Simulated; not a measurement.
An input (plane waves, PAW) for LaBi in the NiAs-type structure that has something wrong with it:

```yaml
crystal:
  lattice:
    - [4.654378585034, 0.0, 0.0]
    - [-2.327189292517, 4.03081009347, 0.0]
    - [0.0, 0.0, 8.1576423884]
  atoms:
    - { symbol: La, position: [0.0, 0.0, 0.0] }
    - { symbol: La, position: [0.0, 0.0, 0.5] }
    - { symbol: Bi, position: [0.3333333333333, 0.6666666666667, 0.25] }
    - { symbol: Bi, position: [0.6666666666667, 0.3333333333333, 0.75] }
basis:
  ecutwfc: 420
  ecutrho_ratio: 4
kpoints:
  mp_grid: { grid: [8, 8, 4] }
hamiltonian:
  xc: pbe
scf:
  occupations: { method: gaussian, width: 0.05 }
  convergence: { dr2_threshold: -1.0e-06 }
  max_iter: 60
output:
  forces: true
  stress: true
```

Launched as:
```sh
dft run input.yaml --threads 2 --pin off --max-ram 2662MiB --backend cpu --events-out ev --progress --plain --runs-dir out
```

Q: What is wrong with it?

A: A threshold that can't be met. Against the sound input: scf.convergence.dr2_threshold: -1e-06 (the cap on iterations is only a precaution).

What the program printed:

```
Error: invalid value for `scf.convergence.dr2_threshold`: must be finite and > 0; got -0.000001 eV
```

The input was refused before any iteration. Run time: 0.02 s on 2 threads of Arm Neoverse V1, with other jobs on the host, peak memory 0.03 GiB. The run before the change (PBE, 420 eV, 8×8×4 mesh) gave:

```tsv
run	P (GPa)	gap on the mesh (eV)	cell moment (μB)	largest force component (eV/Å)
sound	0.0	metal	–	0.000
```

This is a trial structure: such lanthanide and actinide compounds mostly take the rock-salt structure.
